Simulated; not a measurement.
input.yaml

```yaml
crystal:
  lattice:
    - [2.4454007921, 0.0, 0.0]
    - [-1.2227003961, 2.1177792084, 0.0]
    - [0.0, 0.0, 3.8675000751]
  atoms:
    - { symbol: Fe, position: [0.3333333333, 0.6666666667, 0.25] }
    - { symbol: Fe, position: [0.6666666667, 0.3333333333, 0.75] }
hamiltonian:
  xc: rpbe
  pseudopotentials:
    kind: paw
    paw:
      Fe: "pseudopotentials/Fe.paw"
basis:
  ecutwfc: 420
  fft_grid_basis: typed
kpoints:
  mp_grid: { grid: [16, 16, 9], shift: [0, 0, 0] }
magnetization:
  spin_polarized: false
scf:
  occupations: { method: fermi_dirac, width: 0.1 }
  lower_state_search: "off"
output:
  stress: true
  write_density: true
  write_potential: true
  elf: true
  volumetric_format: npy
```

Output

```
Engine: dft, x86_64-unknown-linux-gnu
Pseudopotentials: kind: paw
Pseudopotential: Fe, paw, valence charge 16, recommended cutoff 420 eV (normal) 
Functional definition: RPBE
  parameter kappa = 0.804
  parameter beta = 0.06672455060314922
  exchange = rpbe_x(kappa = kappa, mu = beta*pi^2/3)
  correlation = pbe_c(beta = beta)
Crystal: 2 atoms, lattice volume = 20.029 Å³
Basis set: ecut = 420 eV, 391 PW (Γ)
Bands: 20, of which v1, the nominal top of the filled ones, is band 16 counted from 1 (15 counted from 0)
Symmetry: 24 space group operations
Space group: P63/mmc (ITA 194), of the structure as read, at distance tolerance 2.7e-5 Å
k-points: 150 of 2304
Non-local potential: Fe, projectors of the file, l = 0: 3, l = 1: 2, l = 2: 3, l = 3: 1
PAW form: soft (Blöchl's): semilocal exchange-correlation on the pseudo side does not see the compensation charge
PAW frozen core: Fe, regenerated for the run's functional, and the local potential with it (the file was generated under x = pbe(κ = 0.804, μ = 0.2195149727645171), c = pbe(β = 0.06672455060314922))
PAW one-centre angular grid: Fe, 590 points (default); XC on 64 Gauss nodes
Initial density: superposition of atomic densities (neutral atoms: chi_scale 0, normalization atom), corrected by the library's trained network
Initial wavefunctions: pseudopotential atomic-orbital guess
Functional: x = rpbe, c = pbe(β = 0.06672455060314922)
SCF iter   1: F=—  HF=-8970.236512 eV  |F-HF|=—  |Δ(HF+E_count)|=         —  Δρ=4.83e-3  dr2=1.09e-3  ethr=1.77e-3  ⟨swp⟩=4.9  Hψ=24970  notcnv=0  defer=83
automatic band count: the SCF goes on with 24 bands, as 20 were too few: the levels above may hold too much charge
SCF iter   2: F=—  HF=-8970.237231 eV  |F-HF|=—  |Δ(HF+E_count)|=   7.19e-4  Δρ=2.80e-3  dr2=3.65e-4  ethr=3.40e-6  ⟨swp⟩=2.2  Hψ=6825  notcnv=0  defer=93
SCF iter   3: F=—  HF=-8970.237567 eV  |F-HF|=—  |Δ(HF+E_count)|=   3.36e-4  Δρ=1.91e-4  dr2=2.04e-6  ethr=1.14e-6  ⟨swp⟩=2.1  Hψ=4783  notcnv=0  defer=93
SCF iter   4: F=—  HF=-8970.237568 eV  |F-HF|=—  |Δ(HF+E_count)|=   3.47e-7  Δρ=5.19e-5  dr2=1.86e-7  ethr=6.38e-9  ⟨swp⟩=2.0  Hψ=5781  notcnv=0  defer=93
iter 5 did not close the SCF: its close was put off for the readings that it lacked (scf_convergence_deferred on its scf_iter line)
SCF iter   5: F=-8970.237568 eV  HF=-8970.237568 eV  |F-HF|=3.89e-8  |Δ(HF+E_count)|=   2.45e-8  Δρ=1.84e-5  dr2=3.23e-8  ethr=5.83e-10  ⟨swp⟩=2.0  Hψ=4785  notcnv=0  defer=93
SCF iter   6: F=-8970.237568 eV  HF=-8970.237568 eV  |F-HF|=4.35e-10  |Δ(HF+E_count)|=   1.30e-8  Δρ=2.43e-6  dr2=6.72e-10  ethr=1.01e-10  ⟨swp⟩=8.5  Hψ=21790  notcnv=0
SCF 1 converged in 6 iterations: F = -8970.237568 eV  dr2 = 6.72e-10
SCF converged after 6 iterations
Free energy (F): -8970.237568 eV
Harris-Foulkes:  -8970.237568 eV  (|F-HF|=4.35e-10)
Internal energy: -8970.156628 eV  (E = F + TS)
E sigma→0 (E₀):  -8970.197098 eV
Entropy (-TS):   -0.080939 eV (-40.470 meV/atom)
Fermi energy:    21.654684 eV
--- Per-component energies (eV) ---
  E_band       = -337.512805
  E_kinetic    = 711.592309
  E_local      = -3806.307375  (includes V_loc(G=0)·N_el)
  E_nonlocal   = 424.334333
  E_hartree    = 1614.987533
  E_xc         = -239.705480
  E_vxc        = -308.614053  (∫ρ·V_xc dr)
  E_paw        = -2736.361290  (= ΣΔE_a)
  E_vpaw       = -588.497030  (= ΣTr[D̂ρ^β])
  E_aug_tail   = 0.001957  (compensation charges beyond the density's cutoff)
  E_ewald      = -4938.602378
  E_core_change = -0.096238  (= ΣΔE_core)
  E_smearing   = -0.080939  (= −TS)
  E_closure    = -0.000000  (closes the sum)
  Σ components = -8970.237568   (vs F -8970.237568, Δ=0.00e0)
--- Stress (GPa, compression-positive) ---
       11.851284       0.000000       0.000000
        0.000000      11.851284      -0.000000
        0.000000      -0.000000      12.393122
  P = ⅓ Tr σ = 12.0319 GPa (120.319 kbar)
--- Band table (eV; the first three rows and the last of 150) ---
  k-point 0: bands = ["-65.7638", "-65.6196", "-32.0466", "-31.4685", "-31.4685", "-31.3658", "-31.3658", "-31.3533", "12.5052", "16.5640", "19.9543", "19.9543", "20.0880", "20.4374", "20.4374", "20.7924", "20.7924", "22.0802", "22.4006", "22.4006", "30.5694", "43.0504", "46.6669", "47.4166"]
  k-point 1: bands = ["-65.7595", "-65.6239", "-32.0263", "-31.4654", "-31.4654", "-31.3749", "-31.3689", "-31.3689", "12.6466", "16.5453", "19.8949", "19.8949", "20.0360", "20.3811", "20.3811", "20.9186", "20.9186", "21.6448", "22.3995", "22.3995", "31.2471", "42.9582", "46.3440", "46.9450"]
  k-point 2: bands = ["-65.7470", "-65.6365", "-31.9677", "-31.4565", "-31.4565", "-31.4367", "-31.3779", "-31.3779", "13.0611", "16.4375", "19.7999", "19.7999", "19.8930", "20.2369", "20.2369", "20.7211", "21.2052", "21.2052", "22.3758", "22.3758", "32.9386", "42.6845", "45.6072", "45.6478"]
  k-point 149: bands = ["-65.6099", "-65.6080", "-31.8920", "-31.8881", "-31.7355", "-31.6984", "-31.4736", "-31.4670", "17.9398", "18.0229", "18.4305", "18.4596", "19.3149", "19.3844", "20.8467", "21.0681", "22.4111", "22.4816", "28.0722", "28.4609", "30.4696", "31.2876", "33.3794", "33.6207"]
```

Launched by

```sh
dft run input.yaml --threads 2 --pin off --max-ram 5120MiB --backend cpu --events-out ev --progress --plain --runs-dir out
```

On 2 threads of Intel(R) Xeon(R) Platinum 8259CL CPU @ 2.50GHz (Skylake/Cascade Lake) (shared host) this took about 3.1 s of wall time and 5.7 s of CPU time.
